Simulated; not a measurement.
Level of theory: DFT PBE, scalar-relativistic, plane waves, PAW. Settings of the last relaxation (6-atom cell): 420 eV, 12×12×12 k points, Gaussian smearing of 0.10 eV, no spin polarisation.

Energies over the elements count from the elements' standard structures at the same level (N₂ as a molecule), with no fitted energy shifts.

Task: Find a candidate trigonal metal made of N, Ti and W, with a formation energy near −0.77 eV/atom and about 10 Å³ per atom, in a cell of 6 atoms.

Result: TiW₂N₃, space group R32 (No. 155). Around Ti lie 6 N at 2.17 Å and 8 W at 2.80–2.87 Å; W is surrounded by 6 N at 2.16–2.19 Å, 4 Ti at 2.80–2.87 Å and 4 W at 2.85–2.87 Å; around N lie 4 W at 2.16–2.19 Å and 2 Ti at 2.17 Å.

```xyz
6
Lattice="2.4838 1.4340 2.8140 -2.4838 1.4340 2.8140 0.0000 -2.8680 2.8140" Properties=species:S:1:pos:R:3 pbc="T T T"
Ti    0.0000    0.0000    4.2210
W     0.0000    0.0000    1.4260
W     0.0000    0.0000    7.0160
N     1.6542   -0.0029    2.8140
N    -0.8296   -1.4311    2.8140
N    -0.8246    1.4340    2.8140
```

- Volume per atom: 10.02 Å³
- Density: 12.63 g/cm³
- Energy over the elements: −0.77 eV/atom
- Gap on the 12×12×12 mesh of the 6-atom cell: 0 eV (a metal)

The cell was found from a structure generator's guess, not taken from experiment. Other answers may fit too; this one was computed.

These runs have no spin–orbit coupling, which can matter for W. A later test with randomly moved atoms came back to the same energy, though modes that don't fit the test's cell weren't probed.

Wall time of the runs with 6 atoms in the input, where recorded: PBE single point (3 runs), 2.2 to 7 s each; PBE cell relaxation, 22 s. They ran on 4 threads of Intel Xeon Platinum 8488C (Sapphire Rapids). Launch command: `dft run input.yaml --threads 4 --pin off --max-ram 8192MiB --backend cpu --events-out ev --progress --plain --runs-dir out`. Each time covers all that its run computed. The hosts were shared with other jobs. The program was a development build.
